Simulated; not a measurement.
# CdSe: one run, from forces to fields

Aim: for CdSe, a borrowed structure type, volume estimated, find whether it is a metal or has a gap, how the charge is shared and how far the cell is from equilibrium. The atoms and the cell stay fixed.

Method: DFT, PBE, no spin polarisation, plane waves, PAW.

## 1. The system as given

Symmetry: F-43m, No. 216, cubic system. Conventional cell: a = 5.682 Å, b = 5.682 Å, c = 5.682 Å, α = 90.00°, β = 90.00°, γ = 90.00°. Cd (site symmetry -43m) is surrounded by 4 Se at 2.46 Å. Se (site symmetry -43m) is surrounded by 4 Cd at 2.46 Å.

Symmetry-reduced, conventional setting; the input below types the cell that was run:

```cif
data_structure
_symmetry_space_group_name_H-M 'F-43m'
_symmetry_Int_Tables_number 216
_cell_length_a 5.6817
_cell_length_b 5.6817
_cell_length_c 5.6817
_cell_angle_alpha 90.000
_cell_angle_beta 90.000
_cell_angle_gamma 90.000
_cell_volume 183.41
loop_
_atom_site_label
_atom_site_type_symbol
_atom_site_symmetry_multiplicity
_atom_site_Wyckoff_symbol
_atom_site_fract_x
_atom_site_fract_y
_atom_site_fract_z
_atom_site_occupancy
Cd1 Cd 4 a 0.00000 0.00000 0.00000 1
Se1 Se 4 d 0.25000 0.25000 0.75000 1
```

The run starts from a saved solution of this cell (checkpoint.read), perhaps found on another mesh.

## 2. The run

The input, input.yaml:

```yaml
crystal:
  lattice:
    - [0.0, 2.840837, 2.840837]
    - [2.840837, 0.0, 2.840837]
    - [2.840837, 2.840837, 0.0]
  atoms:
    - { symbol: Cd, position: [0.0, 0.0, 0.0] }
    - { symbol: Se, position: [0.25, 0.25, 0.25] }
  symmetry: { tolerance: 0.0003 }
kpoints:
  mp_grid: { grid: [8, 8, 8], shift: [0, 0, 0] }
  band_path:
    path:
      - [0.0, 0.0, 0.0]
      - [-0.5, -0.5, 0.0]
      - [-0.375, -0.375, 0.25]
      - [-0.375, 0.0, 0.375]
      - [0.0, 0.0, 0.0]
      - [0.0, 0.0, 0.5]
      - [-0.5, -0.25, 0.25]
      - [-0.5, -0.5, 0.0]
    npoints: 8
magnetization:
  spin_polarized: false
scf:
  occupations: { method: fermi_dirac }
  lower_state_search: "off"
  max_iter: 200
hamiltonian:
  pseudopotentials: { kind: paw }
  xc: pbe
basis:
  ecutwfc: 420
  fft_grid_basis: typed
output:
  forces: true
  stress: true
  eigenvalues: true
  bader: true
  populations: true
  elf: true
  write_potential: true
  volumetric_format: npy
  dos:
    e_range: [-12, 8]
    de: 0.05
    projected: { site_lists: { Cd: [Cd], Se: [Se] } }
checkpoint:
  read: saved_state
```

The log of the run:

```text
Warning: checkpoint.read: basis.xc_grid differs: saved 1, current 2 (points along each axis for each point of the dense box; where the key is left out runs that use forces, runs that use the stress, dielectric runs by a finite field, finite-displacement phonons, runs of phonons.displacement_patterns under a GGA or a meta-GGA, phonons by method: dfpt, dielectric runs by the response, runs on support functions, runs on PAW files under a meta-GGA or a hybrid on one, runs at kind: all_electron or under a hybrid on a GGA, runs under a text's formulas of a gradient, and runs on PAW files that evaluate rPW86 or Becke's exchange or LYP's correlation can take a finer level, which can go by the root key accuracy; a number is taken as typed: the saved number, typed, holds this deck to the state's level, where the deck is accepted there); the SCF iterates at this deck's level from the saved density; a trajectory continued from that state goes on on another energy surface; basis.xc_grid: 1, typed and accepted, keeps it on the saved one
Warning: RAYON_NUM_THREADS=1 ignored (pool sized by the plan → 1); use --threads N
Engine: dft, aarch64-unknown-linux-gnu
Pseudopotentials: kind: paw
Pseudopotential: Cd, paw, valence charge 20, recommended cutoff 420 eV (normal), Cd.paw
Pseudopotential: Se, paw, valence charge 16, recommended cutoff 420 eV (normal), Se.paw
Functional definition: PBE
  parameter kappa = 0.804
  parameter beta = 0.06672455060314922
  exchange = pbe_x(kappa = kappa, mu = beta*pi^2/3)
  correlation = pbe_c(beta = beta)
Crystal: 2 atoms, lattice volume = 45.853 Å³
Basis set: ecut = 420 eV, 893 PW (Γ), exchange–correlation on 54×54×54 points (8 copies of the dense FFT grid, shifted against one another)
Bands: 22, of which v1, the nominal top of the filled ones, is band 18 counted from 1 (17 counted from 0)
Symmetry: 24 space group operations
Space group: F-43m (ITA 216), of the structure as read, at distance tolerance 1.1e-3 Å
k-points: 29 of 512 (time reversal used)
Non-local potential: Cd, projectors of the file, l = 0: 3, l = 1: 2, l = 2: 2, l = 3: 1
Non-local potential: Se, projectors of the file, l = 0: 2, l = 1: 2, l = 2: 3, l = 3: 1
PAW form: soft (Blöchl's): semilocal exchange-correlation on the pseudo side does not see the compensation charge
PAW one-centre angular grid: Cd, 590 points (default); XC on 64 Gauss nodes
PAW one-centre angular grid: Se, 590 points (default); XC on 64 Gauss nodes
Initial density: read from a saved state, or passed on in memory by an earlier SCF of this step, an earlier step, the calling program or the single point that the run made first
Initial wavefunctions: pseudopotential atomic-orbital guess
Functional: x = pbe(κ = 0.804, μ = 0.2195149727645171), c = pbe(β = 0.06672455060314922)
iter 1 solved again at ethr=7.87e-7 eV; its pass at ethr=3.10e-3 eV (dr2=2.83e-4 eV) is discarded
SCF iter   1: F=—  HF=-13724.085875 eV  |F-HF|=—  |Δ(HF+E_count)|=         —  Δρ=7.50e-4  dr2=2.61e-4  ethr=7.87e-7  ⟨swp⟩=3.1  Hψ=4161  notcnv=0
preconditioner: auto → none  [insulator: Δε(μ)=1.010 eV  Ē_g=13.183 eV  σ=0.100 eV  W_gap=0.98  n_scr=14 (ndim 8)  ℏωp=23.3 eV  f_vac=0.138  D(μ)=0.00/eV (n_scr^D=0)  ε∞_Penn≈4.1]
SCF iter   2: F=—  HF=-13724.085988 eV  |F-HF|=—  |Δ(HF+E_count)|=   1.13e-4  Δρ=3.65e-4  dr2=3.43e-5  ethr=7.24e-7  ⟨swp⟩=2.0  Hψ=882  notcnv=0
SCF iter   3: F=—  HF=-13724.086050 eV  |F-HF|=—  |Δ(HF+E_count)|=   6.18e-5  Δρ=1.36e-4  dr2=6.13e-6  ethr=9.53e-8  ⟨swp⟩=2.0  Hψ=1124  notcnv=0
SCF iter   4: F=—  HF=-13724.086072 eV  |F-HF|=—  |Δ(HF+E_count)|=   2.24e-5  Δρ=3.03e-5  dr2=3.09e-7  ethr=1.70e-8  ⟨swp⟩=2.0  Hψ=900  notcnv=0
SCF iter   5: F=-13724.086073 eV  HF=-13724.086073 eV  |F-HF|=1.13e-7  |Δ(HF+E_count)|=   1.26e-6  Δρ=8.47e-6  dr2=3.00e-8  ethr=2.78e-10  ⟨swp⟩=9.4  Hψ=5039  notcnv=0
SCF 1 converged in 5 iterations: F = -13724.086073 eV  dr2 = 3.00e-8
  Residual-converged pass: ⟨swp⟩=1.0  Hψ=754  notcnv=0  max |occ|·‖R‖ = 7.0e-9 eV (tolerance 1.0e-8 eV)  dr2=3.00e-8  dr2_onsite=3.52e-9  max |Δocc| = 9.2e-12
NSCF: frozen V_eff on 57 k-points
SCF converged after 5 iterations
Free energy (F): -13724.086073 eV
Harris-Foulkes:  -13724.086073 eV  (|F-HF|=1.13e-7)
Internal energy: -13724.085987 eV  (E = F + TS)
E sigma→0 (E₀):  -13724.086030 eV
Entropy (-TS):   -0.000087 eV (-0.043 meV/atom)
Fermi energy:    11.425166 eV
--- Per-component energies (eV) ---
  E_band       = -793.869425
  E_kinetic    = 629.978014
  E_local      = -5885.343753  (includes V_loc(G=0)·N_el)
  E_nonlocal   = -563.268623
  E_hartree    = 2833.611695
  E_xc         = -284.197181
  E_vxc        = -324.228820  (∫ρ·V_xc dr)
  E_paw        = -5993.166892  (= ΣΔE_a)
  E_vpaw       = -318.236335  (= ΣTr[D̂ρ^β])
  E_aug_tail   = -0.000567  (compensation charges beyond the density's cutoff)
  E_ewald      = -4461.698679
  E_smearing   = -0.000087  (= −TS)
  E_closure    = 0.000000  (closes the sum)
  Σ components = -13724.086073   (vs F -13724.086073, Δ=0.00e0)
--- Forces (eV/Å), atoms counted from 1 ---
  atom   1  Cd     0.00000000     0.00000000     0.00000000
  atom   2  Se    -0.00000000    -0.00000000     0.00000000
  max |Σ_I F_I| component: 4.16e-17 eV/Å
--- Stress (GPa, compression-positive) ---
       21.357951       0.000000       0.000000
        0.000000      21.357951       0.000000
       -0.000000       0.000000      21.357951
  P = ⅓ Tr σ = 21.3580 GPa (213.580 kbar)
--- Band table (eV; the first three rows and the last of 29) ---
  k-point 0: bands = ["-91.4025", "-52.4799", "-52.4799", "-52.4799", "-36.3759", "-36.3759", "-36.3759", "-36.3686", "-36.3686", "-3.1606", "1.9436", "1.9436", "1.9436", "2.5884", "2.5884", "10.8293", "10.8293", "10.8293", "11.8324", "16.6870", "16.6870", "16.6870"]
  k-point 1: bands = ["-91.4025", "-52.4801", "-52.4800", "-52.4800", "-36.3760", "-36.3759", "-36.3759", "-36.3686", "-36.3686", "-3.0770", "1.9724", "1.9724", "1.9975", "2.5859", "2.5859", "9.4571", "10.6419", "10.6419", "12.8262", "16.5623", "16.9529", "16.9529"]
  k-point 2: bands = ["-91.4025", "-52.4804", "-52.4800", "-52.4800", "-36.3761", "-36.3759", "-36.3759", "-36.3686", "-36.3686", "-2.8712", "2.0354", "2.0354", "2.2110", "2.5903", "2.5903", "7.5891", "10.2368", "10.2368", "13.4458", "17.0594", "17.3341", "17.3341"]
  k-point 28: bands = ["-91.4024", "-52.4807", "-52.4806", "-52.4803", "-36.3762", "-36.3761", "-36.3758", "-36.3686", "-36.3685", "-2.3942", "2.2184", "2.2846", "2.5311", "2.5760", "3.4211", "5.7466", "7.5829", "7.7471", "15.9649", "16.7079", "17.6243", "18.3663"]
--- Löwdin populations: 2 sites ---
  site symbol       q [e]
     0     Cd     18.7062
     1     Se     17.0781
  spilling = 0.005993 (of n_electrons = 36.000000)
--- Bader charges: 2 sites ---
  site symbol  charge [e]  shift [e]
     0     Cd      0.6733     0.0048
     1     Se     -0.6733     0.0048
  estimated error of the sums over rays = 2.4e-4 e
```

It took 23 s on 1 thread of an Arm CPU, shared host; peak memory 0.33 GiB.

## 3. Forces on the atoms, stress on the cell

All forces vanish by the symmetry of the sites.

Diagonalising the stress gives 21.36, 21.36, 21.36 GPa, so P = 21.36 GPa (positive in compression).

## 4. Band structure

bands.tsv at the labelled points (eV, zero at the valence-band top on the mesh):

```
point  band 16  band 17  band 18  band 19  band 20  band 21
    Γ     0.00     0.00     0.00     1.00     5.86     5.86
    X    -5.11    -2.67    -2.67     2.69     3.81    10.16
    U    -5.12    -3.56    -2.19     3.53     5.58     8.74
    K    -5.12    -3.56    -2.19     3.53     5.58     8.74
    Γ     0.00     0.00     0.00     1.00     5.86     5.86
    L    -5.77    -1.09    -1.09     2.59     6.42     6.42
    W    -5.08    -3.25    -3.08     5.14     5.88     6.79
    X    -5.11    -2.67    -2.67     2.69     3.81    10.16
```

The same bands between the corners:

```
distance (1/Å)  band 18  band 19
          0.00     0.00     1.00
          0.28    -0.51     2.42
          0.55    -1.51     3.50
          0.83    -2.35     2.94
          1.11    -2.67     2.69
          1.20    -2.64     2.81
          1.30    -2.54     3.05
          1.40    -2.39     3.30
          1.50    -2.19     3.53
          1.67    -2.29     4.09
          1.84    -2.49     5.07
          2.00    -2.29     4.09
          2.17    -2.19     3.53
          2.47    -1.40     4.20
          2.76    -0.62     3.72
          3.05    -0.14     2.35
          3.35     0.00     1.00
          3.59    -0.19     2.00
          3.83    -0.59     2.62
          4.07    -0.95     2.64
          4.30    -1.09     2.59
          4.50    -1.27     3.23
          4.70    -1.77     4.34
          4.89    -2.49     5.07
          5.09    -3.08     5.14
          5.22    -3.03     4.49
          5.36    -2.88     3.59
          5.50    -2.73     2.93
          5.64    -2.67     2.69
```

## 5. Total and projected density of states

Counts of states in windows (eV from the Fermi level; tetrahedra), total and projected:

```
from    to  total  Cd s  Cd d  Se p
-5.0  -4.5   0.24  0.04  0.03  0.14
-4.5  -4.0   0.16  0.02  0.02  0.10
-4.0  -3.5   0.67  0.03  0.05  0.55
-3.5  -3.0   0.76  0.02  0.05  0.65
-3.0  -2.5   0.86  0.02  0.06  0.74
-2.5  -2.0   0.84  0.01  0.06  0.72
-2.0  -1.5   0.71  0.01  0.06  0.61
-1.5  -1.0   0.33  0.00  0.03  0.28
-1.0  -0.5   0.09  0.00  0.01  0.08
-0.5   0.0   0.00  0.00  0.00  0.00
 0.0   0.5   0.00  0.00  0.00  0.00
 0.5   1.0   0.00  0.00  0.00  0.00
 1.0   1.5   0.01  0.01  0.00  0.00
 1.5   2.0   0.04  0.02  0.00  0.01
 2.0   2.5   0.18  0.08  0.00  0.03
 2.5   3.0   0.51  0.17  0.00  0.07
```

On the mesh the valence top lies at -0.60 eV and the conduction bottom at 0.41 eV on this scale.

## 6. Charges

Gathered by element (positive charge: electrons given up): Löwdin charges also hold the electrons that the projection spills.

```
element  atoms  Bader charge (e)  Bader volume (Å³)  Löwdin charge (e)
     Cd      1             +0.67               19.1              +1.29
     Se      1             -0.67               26.8              -1.08
```

The Löwdin projection spills 0.6 % of the electrons and depends on the orbitals chosen; where it disagrees with Bader's partition, neither is an observable.

## 7. Fields in real space

Maps in the plane spanned by b and c at height 0.250 along a (axes of the input's cell), one cell: b runs left to right (12 points from zero), c bottom to top (12 points), 60° apart. Near the nuclei they are pseudo-fields.

Valence density. Values in e/Å³, 12 rows by 12 columns:
```
 1.10  0.45  0.26  0.26  0.30  0.33  0.30  0.26  0.26  0.46  1.10  1.65
 1.10  0.56  0.24  0.15  0.13  0.14  0.13  0.13  0.15  0.24  0.56  1.10
 0.59  0.46  0.24  0.12  0.08  0.06  0.06  0.06  0.08  0.12  0.24  0.46
 0.36  0.36  0.26  0.15  0.08  0.04  0.03  0.03  0.04  0.08  0.15  0.26
 0.41  0.48  0.41  0.26  0.13  0.06  0.03  0.03  0.03  0.06  0.13  0.26
 0.58  0.83  0.82  0.58  0.30  0.14  0.06  0.03  0.03  0.06  0.13  0.30
 0.73  2.01  3.53  2.01  0.73  0.33  0.14  0.06  0.04  0.06  0.14  0.33
 0.73  3.49 16.70 16.70  3.49  0.73  0.30  0.13  0.08  0.08  0.13  0.30
 0.58  2.01 16.80 45.20 16.70  2.01  0.58  0.26  0.15  0.12  0.15  0.26
 0.41  0.83  3.53 16.80 16.70  3.53  0.82  0.41  0.26  0.24  0.24  0.26
 0.36  0.48  0.83  2.01  3.49  2.01  0.83  0.48  0.36  0.46  0.56  0.45
 0.59  0.36  0.41  0.58  0.73  0.73  0.58  0.41  0.36  0.59  1.10  1.10
```

ELF. Values, 12 rows by 12 columns:
```
0.33 0.20 0.22 0.51 0.67 0.69 0.67 0.51 0.22 0.20 0.33 0.38
0.33 0.24 0.16 0.20 0.33 0.45 0.45 0.33 0.20 0.16 0.24 0.33
0.22 0.20 0.16 0.14 0.12 0.13 0.15 0.13 0.12 0.14 0.16 0.20
0.21 0.21 0.22 0.20 0.12 0.05 0.03 0.03 0.05 0.12 0.20 0.22
0.59 0.61 0.59 0.51 0.33 0.13 0.03 0.02 0.03 0.13 0.33 0.51
0.76 0.80 0.80 0.76 0.67 0.45 0.15 0.03 0.03 0.15 0.45 0.67
0.77 0.74 0.69 0.74 0.77 0.69 0.45 0.13 0.05 0.13 0.45 0.69
0.77 0.66 0.31 0.31 0.66 0.77 0.67 0.33 0.12 0.12 0.33 0.67
0.76 0.74 0.31 0.08 0.31 0.74 0.76 0.51 0.20 0.14 0.20 0.51
0.59 0.80 0.69 0.31 0.31 0.69 0.80 0.59 0.22 0.16 0.16 0.22
0.21 0.61 0.80 0.74 0.66 0.74 0.80 0.61 0.21 0.20 0.24 0.20
0.22 0.21 0.59 0.76 0.77 0.77 0.76 0.59 0.21 0.22 0.33 0.33
```

Atoms within 0.2 Å of the plane, in fractions of b and c: Se at (0.25, 0.25).

Along short contacts, where the density is least:

```
contact  length (Å)  minimum at (fraction)  density (e/Å³)   ELF
Cd1–Se2       2.460                   0.47           0.516  0.26
```

## 8. Results

| quantity | value |
| --- | --- |
| largest force | 0.000 eV/Å |
| pressure | 21.4 GPa |
| formation energy (elements from separate runs) | -0.28 eV/atom |
| gap (mesh and path) | 1.00 eV, direct |
| Bader charges | Cd +0.67, Se -0.67 e |

It is gapped: 1.00 eV, direct at the points sampled. A semilocal functional usually gives too small a gap. At 21.4 GPa the cell is compressed and would expand. Cd loses most charge (+0.67 e on average) and Se gains most (-0.67 e). Against the elements' reference phases (Cd hcp, Se trigonal (grey) selenium; separate runs with the same functional) the formation energy is -0.28 eV per atom, a bound cell by that test.
